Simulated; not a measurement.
Trial structure of Cd3HgSe4, not yet relaxed:

```xyz
8
Lattice="4.2181 0.0000 0.0000 -2.1091 3.6530 0.0000 0.0000 0.0000 13.7622" Properties=species:S:1:pos:R:3 pbc="T T T"
Cd    2.1091    1.2177   10.3213
Cd    0.0000    2.4353    6.8808
Cd    0.0000    2.4353   13.7618
Hg    2.1091    1.2177    3.4402
Se    2.1091    1.2177    6.0272
Se    2.1091    1.2177   12.9083
Se    0.0000    2.4353    2.5866
Se    0.0000    2.4353    9.4677
```

These are results of an electronic-structure code, DFT PBE, scalar-relativistic, plane waves, PAW, not measurements. Cutoff 420 eV; k points 6×6×2 on the computed 8-atom cell (Γ-centred); Gaussian smearing, width 0.10 eV; no spin polarisation.

Formation energies are uncorrected and refer to the elements' standard structures at the same level. The references include crystalline Hg.

**Question.** What does a single point on this coarse mesh give?

**Answer.** The pressure is 7.3 GPa (the mean over three directions, positive in compression), the largest force is 0.20 eV/Å, and the energy is −0.45 eV/atom against the elements. The shortest distance is 2.58 Å.

**Question.** How much does it gain on relaxing, and where does it end?

**Answer.** Relaxing gains under 0.1 eV/atom (the start's value is from the coarse mesh, so the gain is rough) in 8 ionic steps and ends at −0.53 eV/atom on the finer mesh. The symmetry stays P3m1 (No. 156). The volume per atom grows by 13.2 %, from 26.5 to 30.0 Å³. The shortest distance goes from 2.58 Å (Cd–Se and Hg–Se) to 2.68 Å (Cd–Se). Conventional cell: a = 4.395 Å, c = 14.346 Å. Cd on its first site has 4 Se at 2.69 Å; Hg is surrounded by 4 Se at 2.70–2.71 Å; around Se on its first site lie 3 Cd at 2.68 Å and 1 Hg at 2.71 Å; 5 more sites not described.

The last run used a 12×12×4 mesh (in the run's order of axes) for its 8-atom cell and Gaussian smearing of 0.10 eV. These runs have no spin–orbit coupling, which can matter for Hg. The reference form of Se is held partly by dispersion forces, which this level lacks. The relaxation can't lower the symmetry of the start. A structure relaxed within its symmetry needn't be a true minimum.

Wall times with 8 atoms in the input, where recorded: PBE single point, 15 s; PBE cell relaxation (2 runs), 92 s to 9.4 min each. They ran on one thread of Arm Neoverse V2. Launch command: `dft run input.yaml --threads 1 --pin off --max-ram 2560MiB --backend cpu --events-out ev --progress --plain --runs-dir out`. Each time covers all that its run computed. The hosts were shared with other jobs. The program was a development build.
